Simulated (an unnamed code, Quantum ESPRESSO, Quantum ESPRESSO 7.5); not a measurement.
## graphene, 2 layers, AB stacking: response to a perpendicular field

How does graphene, 2 layers, AB stacking respond to a gate-like field without added charge?

Calculated with Quantum ESPRESSO 7.5; plane-wave DFT, PBEsol, GBRV ultrasoft pseudopotentials (geometry and cross-check by the unnamed code with PAW datasets; geometry under PBE-D3(BJ)).

## 1. The structure

The cell holds 4 atoms: 4 C. Its edges and angles: a = 2.467 Å, b = 2.467 Å, c = 20.300 Å, α = 90.0°, β = 90.0°, γ = 120.0°. It derives from C. Vacuum lies along c.

## 2. Relaxation with the unnamed code

A relaxation in the unnamed code fixes the structure of this slab for the runs on it.

File input.yaml:

```yaml
crystal:
  lattice:
    - [2.467, 0.0, 0.0]
    - [-1.2335, 2.1364846711, 0.0]
    - [0.0, 0.0, 20.3]
  atoms:
    - { symbol: C, position: [0.6666666667, 0.3333333333, 0.4187192118] }
    - { symbol: C, position: [0.3333333333, 0.6666666667, 0.4187192118] }
    - { symbol: C, position: [0.0, 0.0, 0.5812807882] }
    - { symbol: C, position: [0.6666666667, 0.3333333333, 0.5812807882] }
kpoints:
  mp_grid: { grid: [12, 12, 1] }
hamiltonian:
  xc: pbe
  dispersion: d3bj
scf:
  occupations: { method: fermi_dirac, width: 0.05 }
  convergence: { dr2_threshold: 1.0e-08 }
efield:
  axis: 3
  dipole_correction: true
  ramp_position: 0.97
  ramp_width: 0.04
relax:
  f_tol: 0.01
  cell: { fix: [c, alpha, beta] }
output:
  write_potential: true
  write_density: true
  volumetric_format: npy
```

The run is started by

```console
dft run input.yaml --threads 2 --pin off --max-ram 4096MiB --backend cpu --events-out ev --progress --plain --runs-dir out
```

Numbers of over 12 decimals in the logs are rounded to 6 here.

The program printed:

```text
Warning: relax.cell: scf.convergence.dr2_threshold = 1e-8 eV is looser than the 4e-10 eV advised for a relaxation that steers and ends on the stress (1e-10 eV for each atom of the cell: 4). What an SCF threshold leaves in a stress goes as its square root, and in the free energy as the threshold itself, and one threshold admits the most on a small cell: [figures from the program's tests cut] Set scf.convergence.dr2_threshold to 4e-10 eV or tighter. The threshold is an SCF's pass mark: one that does not reach it within its budget of iterations ends unconverged, or closes short of it on a stop that the run arms, and scf.convergence.dr2_threshold's page says what that costs each kind of run
Engine: dft, aarch64-unknown-linux-gnu
Pseudopotentials: kind: paw
Pseudopotential: C, paw, valence charge 4, recommended cutoff 420 eV (normal), C.paw
Functional definition: PBE
  parameter kappa = 0.804
  parameter beta = 0.066725
  exchange = pbe_x(kappa = kappa, mu = beta*pi^2/3)
  correlation = pbe_c(beta = beta)
Crystal: 4 atoms, lattice volume = 106.995 Å³
Basis set: ecut = 420 eV, 2017 PW (Γ), exchange–correlation on 36×36×288 points (8 copies of the dense FFT grid, shifted against one another)
Bands: 12, of which v1, the nominal top of the filled ones, is band 8 counted from 1 (7 counted from 0)
Symmetry: 6 space group operations
k-points: 19 of 144 (time reversal used)
Non-local potential: C, projectors of the file, l = 0: 2, l = 1: 2, l = 2: 1
PAW form: soft (Blöchl's): semilocal exchange-correlation on the pseudo side does not see the compensation charge
PAW one-centre angular grid: C, 110 points (default); XC on 64 Gauss nodes
Initial density: superposition of atomic densities (neutral atoms: chi_scale 0, normalization atom), corrected by the library's trained network
Initial wavefunctions: pseudopotential atomic-orbital guess
Functional: x = pbe(κ = 0.804, μ = 0.219515), c = pbe(β = 0.066725)
SCF iter   1: F=—  HF=-1004.214567 eV  |F-HF|=—  |Δ(HF+E_count)|=         —  Δρ=1.93e-3  dr2=5.69e-3  ethr=1.77e-3  p=0.000 e·Å  D=7.65e-5 V/Å  ΔV_dip=-0.00 eV  dr2_dipole=3.48e-8  V_vac-E_F(+/−)=4.59/4.59 eV  ⟨swp⟩=6.3  Hψ=1565  notcnv=0
efield: sawtooth ramp at fractional position 0.9700 (set: `efield.ramp_position`, or a place that a band, a saddle search or an elastic batch's reference lends), width 0.0400; the density the first Hamiltonian is built on has a dipole p = 0.000 e·Å; the dipole correction subtracts the counter field D = 7.65e-5 V/Å, which shifts the + side's vacuum level by -0.00 eV against the − side's; the planar-averaged density in the ramp window peaks in size at 2.1e-5 e/Å³
preconditioner: auto → LDOS  [metal: Δε(μ)=0.000 eV  Ē_g=14.939 eV  σ=0.050 eV  W_gap=0.00  n_scr=12 (ndim 8)  ℏωp=14.4 eV  f_vac=0.652  D(μ)=0.28/eV (n_scr^D=4)  β→1.0]
SCF iter   2: F=—  HF=-1004.215830 eV  |F-HF|=—  |Δ(HF+E_count)|=   1.26e-3  Δρ=9.06e-4  dr2=3.39e-3  ethr=3.56e-5  p=0.000 e·Å  D=3.14e-6 V/Å  ΔV_dip=-0.00 eV  dr2_dipole=1.81e-10  V_vac-E_F(+/−)=4.19/4.19 eV  ⟨swp⟩=2.9  Hψ=638  notcnv=0
SCF iter   3: F=—  HF=-1004.214951 eV  |F-HF|=—  |Δ(HF+E_count)|=   8.79e-4  Δρ=2.68e-4  dr2=2.04e-4  ethr=2.12e-5  p=0.000 e·Å  D=2.49e-6 V/Å  ΔV_dip=-0.00 eV  dr2_dipole=2.53e-9  V_vac-E_F(+/−)=4.32/4.32 eV  ⟨swp⟩=2.7  Hψ=398  notcnv=0
SCF iter   4: F=—  HF=-1004.214957 eV  |F-HF|=—  |Δ(HF+E_count)|=   5.26e-6  Δρ=5.75e-5  dr2=3.13e-6  ethr=1.27e-6  p=0.000 e·Å  D=1.73e-6 V/Å  ΔV_dip=-0.00 eV  dr2_dipole=1.44e-11  V_vac-E_F(+/−)=4.29/4.29 eV  ⟨swp⟩=2.3  Hψ=376  notcnv=0
SCF iter   5: F=—  HF=-1004.214968 eV  |F-HF|=—  |Δ(HF+E_count)|=   1.13e-5  Δρ=1.66e-5  dr2=2.51e-7  ethr=1.96e-8  p=-0.000 e·Å  D=-1.38e-6 V/Å  ΔV_dip=0.00 eV  dr2_dipole=1.59e-10  V_vac-E_F(+/−)=4.29/4.29 eV  ⟨swp⟩=2.2  Hψ=427  notcnv=0
SCF iter   6: F=-1004.214968 eV  HF=-1004.214968 eV  |F-HF|=7.52e-8  |Δ(HF+E_count)|=   2.02e-8  Δρ=3.10e-6  dr2=9.09e-9  ethr=6.25e-11  p=0.000 e·Å  D=1.38e-6 V/Å  ΔV_dip=-0.00 eV  dr2_dipole=5.40e-12  V_vac-E_F(+/−)=4.29/4.29 eV  ⟨swp⟩=7.7  Hψ=1613  notcnv=0
SCF 1 converged in 6 iterations: F = -1004.214968 eV  dr2 = 9.09e-9
  greatest PAW one-centre occupation: 0.672 electrons in one spin orbital (limit 2), on the C atom at site 3 (counted from 0), in its partial waves of l = 0
relax step   1: F+E_penalty+E_count = -1004.21496797 eV  Δ(F+E_penalty+E_count) = +0.000e0 eV  max|allowed force component| = 3.015e-2 eV/Å  Δτ_max = 0.0000 Å  P = -0.144 GPa  Ω = 106.995 Å³  fix = [c, alpha, beta]  reactions: c +0.122 GPa  (6 SCF iters, accepted)
Crystal: 4 atoms, lattice volume = 106.900 Å³
Initial density: handed on by an earlier stage of this run
Initial wavefunctions: those handed on with the density
SCF iter   1: F=—  HF=-1004.488516 eV  |F-HF|=—  |Δ(HF+E_count)|=         —  Δρ=3.23e-2  dr2=9.42e-1  ethr=3.10e-3  p=0.000 e·Å  D=1.66e-6 V/Å  ΔV_dip=-0.00 eV  dr2_dipole=3.96e-10  V_vac-E_F(+/−)=4.30/4.30 eV  ⟨swp⟩=9.1  Hψ=1601  notcnv=0
efield: sawtooth ramp at fractional position 0.9700 (set: `efield.ramp_position`, or a place that a band, a saddle search or an elastic batch's reference lends), width 0.0400; the density the first Hamiltonian is built on has a dipole p = 0.000 e·Å; the dipole correction subtracts the counter field D = 1.66e-6 V/Å, which shifts the + side's vacuum level by -0.00 eV against the − side's; the planar-averaged density in the ramp window peaks in size at 5.3e-7 e/Å³
preconditioner: auto → LDOS  [metal: Δε(μ)=0.202 eV  Ē_g=14.901 eV  σ=0.050 eV  W_gap=0.48  n_scr=12 (ndim 8)  ℏωp=14.4 eV  f_vac=0.634  D(μ)=0.30/eV (n_scr^D=4)  β→1.0]
SCF iter   2: F=—  HF=-1004.501273 eV  |F-HF|=—  |Δ(HF+E_count)|=   1.28e-2  Δρ=1.71e-2  dr2=1.03e0  ethr=3.10e-3  p=-0.000 e·Å  D=-7.95e-4 V/Å  ΔV_dip=0.02 eV  dr2_dipole=2.05e-5  V_vac-E_F(+/−)=5.24/5.22 eV  ⟨swp⟩=3.9  Hψ=728  notcnv=0
SCF iter   3: F=—  HF=-1004.211187 eV  |F-HF|=—  |Δ(HF+E_count)|=   2.90e-1  Δρ=2.62e-3  dr2=5.55e-3  ethr=3.10e-3  p=-0.000 e·Å  D=-1.68e-4 V/Å  ΔV_dip=0.00 eV  dr2_dipole=1.41e-6  V_vac-E_F(+/−)=4.18/4.18 eV  ⟨swp⟩=3.3  Hψ=634  notcnv=0
SCF iter   4: F=—  HF=-1004.210544 eV  |F-HF|=—  |Δ(HF+E_count)|=   6.44e-4  Δρ=5.50e-4  dr2=2.88e-4  ethr=3.47e-5  p=-0.000 e·Å  D=-3.71e-5 V/Å  ΔV_dip=0.00 eV  dr2_dipole=8.45e-8  V_vac-E_F(+/−)=4.25/4.25 eV  ⟨swp⟩=2.3  Hψ=452  notcnv=0
[...]
SCF iter   5: F=—  HF=-1004.216137 eV  |F-HF|=—  |Δ(HF+E_count)|=   3.47e-5  Δρ=1.61e-4  dr2=2.21e-5  ethr=3.59e-7  p=-0.000 e·Å  D=-8.84e-6 V/Å  ΔV_dip=0.00 eV  dr2_dipole=2.99e-9  V_vac-E_F(+/−)=4.27/4.27 eV  ⟨swp⟩=2.0  Hψ=414  notcnv=0
SCF iter   6: F=—  HF=-1004.216135 eV  |F-HF|=—  |Δ(HF+E_count)|=   2.53e-6  Δρ=1.41e-5  dr2=2.99e-7  ethr=1.38e-7  p=0.000 e·Å  D=2.29e-6 V/Å  ΔV_dip=-0.00 eV  dr2_dipole=6.59e-11  V_vac-E_F(+/−)=4.27/4.27 eV  ⟨swp⟩=2.3  Hψ=387  notcnv=0
SCF iter   7: F=—  HF=-1004.216135 eV  |F-HF|=—  |Δ(HF+E_count)|=   5.77e-7  Δρ=2.64e-6  dr2=6.09e-9  ethr=6.25e-11  p=-0.000 e·Å  D=-1.12e-6 V/Å  ΔV_dip=0.00 eV  dr2_dipole=1.10e-10  V_vac-E_F(+/−)=4.27/4.27 eV  ⟨swp⟩=7.3  Hψ=1572  notcnv=0
SCF iter   8: F=-1004.216135 eV  HF=-1004.216135 eV  |F-HF|=1.69e-9  |Δ(HF+E_count)|=   4.99e-8  Δρ=1.63e-6  dr2=3.48e-9  ethr=3.81e-11  p=0.000 e·Å  D=4.24e-6 V/Å  ΔV_dip=-0.00 eV  dr2_dipole=3.44e-10  V_vac-E_F(+/−)=4.27/4.27 eV  ⟨swp⟩=6.1  Hψ=1400  notcnv=0
SCF 3 converged in 8 iterations: F = -1004.216135 eV  dr2 = 3.48e-9
relax step   3: F+E_penalty+E_count = -1004.21613527 eV  Δ(F+E_penalty+E_count) = -1.167e-3 eV  max|allowed force component| = 7.881e-3 eV/Å  Δτ_max = 0.0632 Å  P = -0.062 GPa  Ω = 106.891 Å³  energy of the carried Pulay correction = +1.167e-4 eV  fix = [c, alpha, beta]  reactions: c -0.096 GPa  (8 SCF iters, accepted)
[...]
relax step   4: F+E_penalty+E_count = -1004.21641785 eV  Δ(F+E_penalty+E_count) = -2.826e-4 eV  max|allowed force component| = 2.209e-3 eV/Å  Δτ_max = 0.0178 Å  P = -0.026 GPa  Ω = 106.874 Å³  energy of the carried Pulay correction = +1.357e-4 eV  fix = [c, alpha, beta]  reactions: c -0.044 GPa  (6 SCF iters, accepted)
Initial wavefunctions: pseudopotential atomic-orbital guess (no wavefunctions were taken with the density)
iter 1 solved again at ethr=4.01e-7 eV; its pass at ethr=3.10e-3 eV (dr2=6.42e-5 eV) is discarded
SCF iter   1: F=—  HF=-1004.216248 eV  |F-HF|=—  |Δ(HF+E_count)|=         —  Δρ=5.09e-6  dr2=9.69e-9  ethr=4.01e-7  p=0.000 e·Å  D=5.22e-6 V/Å  ΔV_dip=-0.00 eV  dr2_dipole=3.87e-10  V_vac-E_F(+/−)=4.28/4.28 eV  ⟨swp⟩=3.2  Hψ=2316  notcnv=0
efield: sawtooth ramp at fractional position 0.9700 (set: `efield.ramp_position`, or a place that a band, a saddle search or an elastic batch's reference lends), width 0.0400; the density the first Hamiltonian is built on has a dipole p = 0.000 e·Å; the dipole correction subtracts the counter field D = 5.22e-6 V/Å, which shifts the + side's vacuum level by -0.00 eV against the − side's; the planar-averaged density in the ramp window peaks in size at 7.2e-8 e/Å³
eigensolver tolerance schedule: the retry pair's looser diagonalisation over-reported the residual by 6622.33 of it (diagonalisation noise at 5.98 of the residual, at the tolerance the schedule requests for it); recorded, not acted on — ethr = c·dr2/N_el stays at c = 1.0e-1
preconditioner: auto → LDOS  [metal: Δε(μ)=0.326 eV  Ē_g=14.889 eV  σ=0.050 eV  W_gap=0.50  n_scr=12 (ndim 8)  ℏωp=14.4 eV  f_vac=0.650  D(μ)=0.28/eV (n_scr^D=4)  β→1.0]
SCF iter   2: F=—  HF=-1004.216272 eV  |F-HF|=—  |Δ(HF+E_count)|=   2.45e-5  Δρ=4.30e-6  dr2=2.10e-8  ethr=6.05e-11  p=-0.000 e·Å  D=-6.25e-6 V/Å  ΔV_dip=0.00 eV  dr2_dipole=1.40e-9  V_vac-E_F(+/−)=4.28/4.28 eV  ⟨swp⟩=13.8  Hψ=1973  notcnv=0
SCF iter   3: F=-1004.216272 eV  HF=-1004.216272 eV  |F-HF|=5.67e-10  |Δ(HF+E_count)|=   3.53e-9  Δρ=8.02e-7  dr2=8.55e-10  ethr=6.05e-11  p=0.000 e·Å  D=2.74e-6 V/Å  ΔV_dip=-0.00 eV  dr2_dipole=1.22e-10  V_vac-E_F(+/−)=4.28/4.28 eV  ⟨swp⟩=6.3  Hψ=1487  notcnv=0
SCF 5 converged in 3 iterations: F = -1004.216272 eV  dr2 = 8.55e-10
relax step   5: F+E_penalty+E_count = -1004.21627200 eV  Δ(F+E_penalty+E_count) = +1.459e-4 eV  max|allowed force component| = 2.210e-3 eV/Å  Δτ_max = 0.0000 Å  P = -0.026 GPa  Ω = 106.874 Å³  fix = [c, alpha, beta]  reactions: c -0.021 GPa  stress off target by 2.87e-2 GPa on what of the cell is left free  SCF on the basis re-selected at this cell (its energy is not comparable with the rows above)  (3 SCF iters)
basis re-selected at this cell: Δ(F+E_penalty+E_count) = +1.459e-4 eV, ΔP = -0.000 GPa vs the last step (what re-selecting the basis moved, of the pressure what is left beyond the Pulay correction that the steps carried, after the strain that the cell walked since its last selection, with what the two solves' SCF thresholds leave and, on support functions, any second-order correction that the steps lacked; it is no m [...]
WARN: The output density's exchange-correlation potential varies sharply where the density is thin. Do not read a vacuum level from v_tot or v_xc, or from such a field of the output density. On a cell that repeats whose density bears no net charge and no dipole along the vacuum's axis use v_es (v_loc + v_h of the components); under efield.dipole_correction with no amplitude use v_es + v_field, which holds any externa [...]
SCF converged after 3 iterations
Free energy (F): -1004.216272 eV
Harris-Foulkes:  -1004.216272 eV  (|F-HF|=5.67e-10)
Internal energy: -1004.214311 eV  (E = F + TS)
E sigma→0 (E₀):  -1004.215291 eV
Entropy (-TS):   -0.001961 eV (-0.490 meV/atom)
Fermi energy:    -0.550766 eV
Dipole field:    D = -0.000018 V/Å  (p = -0.000010 e·Å, saw-weighted, corrected)
Work function:   Φ+ = 4.2762 eV   Φ− = 4.2758 eV
Levels:          The Fermi level and band energies are counted from a zero that moves with the ramp; work functions are not
--- Per-component energies (eV) ---
  E_band       = -154.994767
  E_kinetic    = 363.496602
  E_local      = -7932.917901  (includes V_loc(G=0)·N_el)
  E_nonlocal   = 109.181295
  E_hartree    = 3785.046381
  E_xc         = -191.949108
  E_vxc        = -237.642395  (∫ρ·V_xc dr)
  E_paw        = -397.368493  (= ΣΔE_a)
  E_vpaw       = -27.205074  (= ΣTr[D̂ρ^β])
  E_aug_tail   = 0.000030  (compensation charges beyond the density's cutoff)
  E_efield     = 0.000000  (sawtooth field / dipole correction)
  E_vefield    = 0.000057  (∫n·V_field dr)
  E_ewald      = 3260.772656
  E_disp       = -0.475772  (pairwise vdW)
  E_smearing   = -0.001961  (= −TS)
  E_closure    = 0.000000  (closes the sum)
  Σ components = -1004.216272   (vs F -1004.216272, Δ=0.00e0)
--- Forces (eV/Å), atoms counted from 1 ---
  atom   1  C      0.00000000     0.00000000     0.00001008
  atom   2  C      0.00000000     0.00000000     0.00221297
  atom   3  C     -0.00000000     0.00000000    -0.00220590
  atom   4  C      0.00000000     0.00000000    -0.00000269
  max |Σ_I F_I| component: 1.45e-5 eV/Å
--- Stress (GPa, compression-positive) ---
       -0.028733       0.000000       0.000000
       -0.000000      -0.028733       0.000000
       -0.000000       0.000000      -0.020802
  P = ⅓ Tr σ = -0.0261 GPa (-0.261 kbar)
--- Band table (eV; the first three rows and the last of 19) ---
  k-point 0: bands = [... 4 lower, -3.5844, -3.5844, -3.5766, -3.5766, 2.8693, 3.2569, 3.9851, 5.1127]
  k-point 1: bands = [... 4 lower, -4.2401, -4.2251, -3.9258, -3.9133, 3.0903, 3.4804, 4.2114, 5.3372]
  k-point 2: bands = [... 4 lower, -5.8868, -5.8576, -4.7227, -4.7048, 3.7530, 4.1494, 4.8904, 6.0096]
  k-point 18: bands = [... 4 lower, -11.1063, -11.1062, -0.8595, -0.5508, -0.5508, -0.2245, 10.0307, 10.0307]
--- Relaxed structure (4 steps of the walk, 3 accepted, 1 SCFs on fresh bases) ---
  F+E_penalty+E_count = -1004.21627200 eV   max|allowed force component| = 2.210e-3 eV/Å   (the final SCF, on the basis selected at the relaxed cell)
  cell:  # Å, volume = 106.8743 Å³
    - [2.465604, 0, 0]
    - [-1.232802, 2.135276, 0]
    - [0, 0, 20.3]
  atoms:
    - { symbol: C, position: [0.666667, 0.333333, 0.416521] }
    - { symbol: C, position: [0.333333, 0.666667, 0.416482] }
    - { symbol: C, position: [-2.3129646347434486e-17, -1.850371707600888e-17, 0.583518] }
    - { symbol: C, position: [0.666667, 0.333333, 0.583479] }
```

The job ended after 7.7 s (2 threads of Arm Neoverse V1, shared host; peak memory 0.35 GiB).

Relaxation path:

| step | energy less that of the first step (eV) | largest force component (eV/Å) | pressure (GPa) | volume (Å³) |
| --- | --- | --- | --- | --- |
| 1 | 0.0000 | 0.0302 | -0.14 | 107.00 |
| 2 | 0.0044 | 0.0341 | -0.12 | 106.90 |
| 3 | -0.0012 | 0.0079 | -0.06 | 106.89 |
| 4 | -0.0014 | 0.0022 | -0.03 | 106.87 |
| 5* | -0.0013 | 0.0022 | -0.03 | 106.87 |

Relaxation steps marked * repeat the geometry before them on a plane-wave basis chosen anew for their cell, so energy and pressure can jump there. Relaxation step 2 was tried and not accepted.

Forces are held to the 6 operations that the run works with; a distortion that breaks them can't arise in this run.

| cell as run | before | after | change |
| --- | --- | --- | --- |
| a (Å) | 2.467 | 2.466 | -0.1 % |
| b (Å) | 2.467 | 2.466 | -0.1 % |

The atoms that moved most (Å, along periodic axes as changes of fractional coordinates times the final cell, across vacuum about the mean position):

| atom | dx | dy | dz | length |
| --- | --- | --- | --- | --- |
| C3 | 0.000 | 0.000 | 0.045 | 0.045 |
| C2 | 0.000 | 0.000 | -0.045 | 0.045 |
| C1 | 0.000 | 0.000 | -0.045 | 0.045 |
| C4 | 0.000 | 0.000 | 0.045 | 0.045 |

Numbers from this step:

```
free energy                     : -1004.2163 eV
energy at zero smearing         : -1004.2153 eV
smearing term TS                : 0.001961 eV
Fermi energy                    : -0.5508 eV
gap by band count               : 2.09e-5 eV
symmetry operations             : 6
work function of the upper face : 4.276 eV
work function of the lower face : 4.276 eV
dipole along the normal         : -1.04e-5 e·Å
```

(Continued in part 2 of 6.)

[Logs are printed without paths, hosts, clocks, repeated set-up lines and the standing remarks that a program may print on its own settings, such as how far it seeks lower states.]

[Hosts, paths, dates, database ids (printed as entryN), source tags and the programs' standing remarks are cut or masked in the printed files.]

[Maps of the electrostatic potential energy from the unnamed code leave out the sawtooth potential of an applied field or a dipole correction, so their vacuum need not be flat; planar profiles and work functions include it.]
